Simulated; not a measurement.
Equation of state of bismuth, simple cubic

Theory: DFT, LDA (PW92), plane waves (420 eV) with PAW, scalar-relativistic. (PAW data from PBE, frozen cores regenerated.)

The cell is scaled uniformly from the relaxed one, with fractional coordinates and shape fixed. Energies are extrapolated to zero smearing, pressures are those at the given smearing. Magnetic state: spin not included.

```json
{"V (Å³/atom)": "28.716", "E − E₀ (meV/atom)": "110.5", "P (GPa)": "10.09"}
{"V (Å³/atom)": "30.022", "E − E₀ (meV/atom)": "45.9", "P (GPa)": "6.00"}
{"V (Å³/atom)": "31.327", "E − E₀ (meV/atom)": "11.1", "P (GPa)": "2.76"}
{"V (Å³/atom)": "32.632", "E − E₀ (meV/atom)": "0.0", "P (GPa)": "0.17"}
{"V (Å³/atom)": "33.938", "E − E₀ (meV/atom)": "7.7", "P (GPa)": "-1.88"}
{"V (Å³/atom)": "35.243", "E − E₀ (meV/atom)": "30.4", "P (GPa)": "-3.52"}
{"V (Å³/atom)": "36.548", "E − E₀ (meV/atom)": "65.0", "P (GPa)": "-4.81"}
```

Question: Fit a third-order Birch-Murnaghan equation.

Answer: V₀ = 32.70 Å³/atom, B₀ = 57 GPa, B₀′ = 4.7.

Timing: 7 timed runs behind this needed 0.59 to 0.89 s of wall time each (median 0.64 s), on 2 threads (processor not recorded). The program was a development build.
